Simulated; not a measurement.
The cell is InGaAs₂, ordered on the zincblende lattice (Cm) with 8 atoms a cell; cell and atoms were relaxed with r2SCAN. Space group Cm (No. 8), monoclinic; a = 13.778 Å, b = 4.156 Å, c = 7.229 Å, β = 99.8° in the conventional setting, 25.49 Å³ an atom. Ga has 4 As at 2.46–2.49 Å; In has 4 As at 2.62–2.64 Å; Ga has 4 As at 2.45–2.49 Å; In has 4 As at 2.62–2.65 Å; As has 2 Ga at 2.49 Å and 2 In at 2.64 Å; As has 2 Ga at 2.46 Å and 2 In at 2.62 Å; As has 3 Ga at 2.47–2.49 Å and 1 In at 2.65 Å; As has 1 Ga at 2.45 Å and 3 In at 2.62–2.63 Å.

```xyz
8
Lattice="6.8889 -2.0779 0.0077 6.8889 2.0779 0.0077 -1.2446 0.0000 7.1215" Properties=species:S:1:pos:R:3 pbc="T T T"
Ga   -0.0190    0.0000   -0.0431
In    6.2898    0.0000    3.6043
Ga    2.5417    0.0000    5.3825
In    9.9936    0.0000    1.7495
As    7.4120    0.0000    1.2167
As    0.1052    0.0000    5.0314
As   10.0982    0.0000    6.5949
As    3.6891    0.0000    3.2193
```

The questions ask for values computed with an electronic-structure code on this geometry. Note: simulated data, non-magnetic, for a generated structure that need not be the stable one.

(1) Is there a gap with PBE, and of what kind?

(2) Estimate the gap with PBE+SOC on 6×6×4.

(3) Estimate the gap with HSE06 on 4×4×2.

(4) Roughly how does the cost of the PBE+SOC run (6×6×4) compare with r2SCAN's (6×6×4)?

## Answers

(1) With PBE the valence top lies at Γ–M₂ (0.10 of the way from Γ) and the conduction bottom at Γ, 0.01 eV higher; the smallest vertical gap, at Γ, is 0.07 eV. (With 0.02 eV of smearing so small a gap leaves both edges partly filled, and it could close between the points sampled.)

(2) The PBE+SOC gap is indirect, 0.03 eV (Γ–M₂ (0.10 of the way from Γ) to Γ), below the direct gap of 0.06 eV at Γ. (With 0.02 eV of smearing so small a gap leaves both edges partly filled, and it could close between the points sampled.) The gap differs by +0.02 eV from PBE's.

(3) With HSE06 the gap is 0.71 eV and direct, at Γ. The gap differs by +0.70 eV from PBE's.

(4) About 4 times as much (4 core-minutes against 60 core-seconds, on 4 threads of AMD EPYC 9R45 96-Core Processor (Zen 5), on a shared host).

Only the levels marked +SOC include spin-orbit coupling.

The meshes of the hybrids are coarse, so their gaps aren't converged to the digits shown.

Small gaps with spin-orbit coupling can be splittings of inverted bands, not the fundamental gap; semilocal functionals often invert bands that the real crystal keeps in order.

Gaps under 0.1 eV (PBE, PBE+SOC) can't be told from a closed one: the bands may be in normal order or already inverted, which a gap's size doesn't show.
